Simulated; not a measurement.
**Is this KAgF2 structure stable?**

The structure comes from a generated guess, relaxed at this level; another structure or a mixture of phases may lie lower.

These are results of an electronic-structure code, DFT PBE, scalar-relativistic, plane waves, PAW, not measurements. Plane waves to 420 eV, a 6×6×6 mesh through Γ for the 4-atom cell and 0.02 eV Gaussian smearing; no spin polarisation.

```cif
data_structure
_symmetry_space_group_name_H-M 'R-3m:H'
_symmetry_Int_Tables_number 166
_cell_length_a 3.9396
_cell_length_b 3.9396
_cell_length_c 20.6613
_cell_angle_alpha 90.000
_cell_angle_beta 90.000
_cell_angle_gamma 120.000
_cell_volume 277.71
loop_
_atom_site_label
_atom_site_type_symbol
_atom_site_symmetry_multiplicity
_atom_site_Wyckoff_symbol
_atom_site_fract_x
_atom_site_fract_y
_atom_site_fract_z
_atom_site_occupancy
K1 K 3 b 0.66667 0.33333 0.83333 1
Ag1 Ag 3 a 0.00000 0.00000 0.00000 1
F1 F 6 c 0.00000 0.00000 0.90055 1
```

The zero of energy is the elements' standard structures at the same level (F₂ as a molecule); no fitted shifts are applied.

Task: These tests were run: energy against the elements; phonons on a 2×2×2 q mesh. What do they show?

Result:

```
                       test                            result
energy against the elements                    −1.858 eV/atom
  phonons on a 2×2×2 q mesh  imaginary modes down to 20i cm⁻¹
```

It fails one test: phonons on a 2×2×2 q mesh. So it isn't even a local minimum.

The run for the phonons used a 6×6×6 k mesh.

Wall time of the runs, where recorded: PBE single point (4 atoms), 7.9 s; PBE cell relaxation (2 runs, 4 atoms), 13 s to 3.9 min each; PBE phonon run, 15 min. They ran on one thread of Intel Xeon at 2.7 GHz. Launch command: `dft run input.yaml --threads 1 --pin off --max-ram 2560MiB --backend cpu --events-out ev --progress --plain --runs-dir out`. Each time covers all that its run computed. The hosts were shared, and the program was a development build.
